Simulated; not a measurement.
input.yaml

```yaml
crystal:
  lattice:
    - [4.5606734984, 0.0, 0.0]
    - [-2.2803367492, 3.949659108, 0.0]
    - [0.0, 0.0, 2.719448791]
  atoms:
    - { symbol: Pt, position: [0.0, 1.0, 0.0] }
    - { symbol: Pt, position: [0.3333333333, 0.6666666667, 0.5] }
    - { symbol: Pt, position: [0.6666666667, 0.3333333333, 0.5] }
hamiltonian:
  xc: rpbe
  pseudopotentials:
    kind: paw
    paw:
      Pt: "pseudopotentials/Pt.paw"
basis:
  ecutwfc: 420
  fft_grid_basis: typed
kpoints:
  mp_grid: { grid: [11, 11, 15], shift: [0, 0, 0] }
magnetization:
  spin_polarized: false
scf:
  occupations: { method: fermi_dirac, width: 0.1 }
```

Output

```
Engine: dft, aarch64-unknown-linux-gnu
Pseudopotentials: kind: paw
Pseudopotential: Pt, paw, valence charge 18, recommended cutoff 420 eV (normal) 
Functional definition: RPBE
  parameter kappa = 0.804
  parameter beta = 0.06672455060314922
  exchange = rpbe_x(kappa = kappa, mu = beta*pi^2/3)
  correlation = pbe_c(beta = beta)
Crystal: 3 atoms, lattice volume = 48.986 Å³
Basis set: ecut = 420 eV, 951 PW (Γ)
Bands: 33, of which v1, the nominal top of the filled ones, is band 27 counted from 1 (26 counted from 0)
Symmetry: 24 space group operations
Space group: P6/mmm (ITA 191), of the structure as read, at distance tolerance 3.7e-5 Å
k-points: 128 of 1815
Non-local potential: Pt, projectors of the file, l = 0: 3, l = 1: 2, l = 2: 2, l = 3: 1
PAW form: soft (Blöchl's): semilocal exchange-correlation on the pseudo side does not see the compensation charge
PAW frozen core: Pt, regenerated for the run's functional, and the local potential with it (the file was generated under x = pbe(κ = 0.804, μ = 0.2195149727645171), c = pbe(β = 0.06672455060314922))
PAW one-centre angular grid: Pt, 590 points (default); XC on 64 Gauss nodes
Initial density: superposition of atomic densities (neutral atoms: chi_scale 0, normalization atom), corrected by the library's trained network
Initial wavefunctions: pseudopotential atomic-orbital guess
Functional: x = rpbe, c = pbe(β = 0.06672455060314922)
SCF iter   1: F=—  HF=-37610.040485 eV  |F-HF|=—  |Δ(HF+E_count)|=         —  Δρ=7.67e-3  dr2=2.06e-2  ethr=1.77e-3  ⟨swp⟩=5.2  Hψ=14501  notcnv=0  defer=36
SCF iter   2: F=—  HF=-37610.042580 eV  |F-HF|=—  |Δ(HF+E_count)|=   2.09e-3  Δρ=4.06e-3  dr2=7.07e-3  ethr=3.81e-5  ⟨swp⟩=2.2  Hψ=6358  notcnv=0  defer=36
SCF iter   3: F=—  HF=-37610.042634 eV  |F-HF|=—  |Δ(HF+E_count)|=   5.38e-5  Δρ=5.88e-4  dr2=2.49e-4  ethr=1.31e-5  ⟨swp⟩=2.3  Hψ=6005  notcnv=0  defer=36
SCF iter   4: F=—  HF=-37610.042607 eV  |F-HF|=—  |Δ(HF+E_count)|=   2.67e-5  Δρ=1.24e-4  dr2=1.27e-5  ethr=4.61e-7  ⟨swp⟩=2.1  Hψ=6220  notcnv=0  defer=36
SCF iter   5: F=—  HF=-37610.042607 eV  |F-HF|=—  |Δ(HF+E_count)|=   3.19e-9  Δρ=3.65e-5  dr2=6.69e-7  ethr=2.36e-8  ⟨swp⟩=2.4  Hψ=6219  notcnv=0  defer=36
SCF iter   6: F=-37610.042607 eV  HF=-37610.042607 eV  |F-HF|=3.56e-9  |Δ(HF+E_count)|=   4.33e-8  Δρ=8.56e-6  dr2=2.85e-8  ethr=1.85e-10  ⟨swp⟩=2.2  Hψ=8295  notcnv=0
SCF 1 converged in 6 iterations: F = -37610.042607 eV  dr2 = 2.85e-8
SCF converged after 6 iterations
Free energy (F): -37610.042607 eV
Harris-Foulkes:  -37610.042607 eV  (|F-HF|=3.56e-9)
Internal energy: -37609.872821 eV  (E = F + TS)
E sigma→0 (E₀):  -37609.957714 eV
Entropy (-TS):   -0.169786 eV (-56.595 meV/atom)
Fermi energy:    21.067657 eV
--- Per-component energies (eV) ---
  E_band       = -487.973446
  E_kinetic    = 1909.661360
  E_local      = -4723.553743  (includes V_loc(G=0)·N_el)
  E_nonlocal   = 598.215563
  E_hartree    = 1748.247931
  E_xc         = -784.397745
  E_vxc        = -905.899194  (∫ρ·V_xc dr)
  E_paw        = -28402.814175  (= ΣΔE_a)
  E_vpaw       = -862.890944  (= ΣTr[D̂ρ^β])
  E_aug_tail   = 0.000593  (compensation charges beyond the density's cutoff)
  E_ewald      = -7955.120641
  E_core_change = -0.111964  (= ΣΔE_core)
  E_smearing   = -0.169786  (= −TS)
  E_closure    = -0.000000  (closes the sum)
  Σ components = -37610.042607   (vs F -37610.042607, Δ=0.00e0)
```

Cost: the run behind this (3 atoms in its input) took 3.7 s of wall time on 2 threads (processor not recorded). The program was a development build.
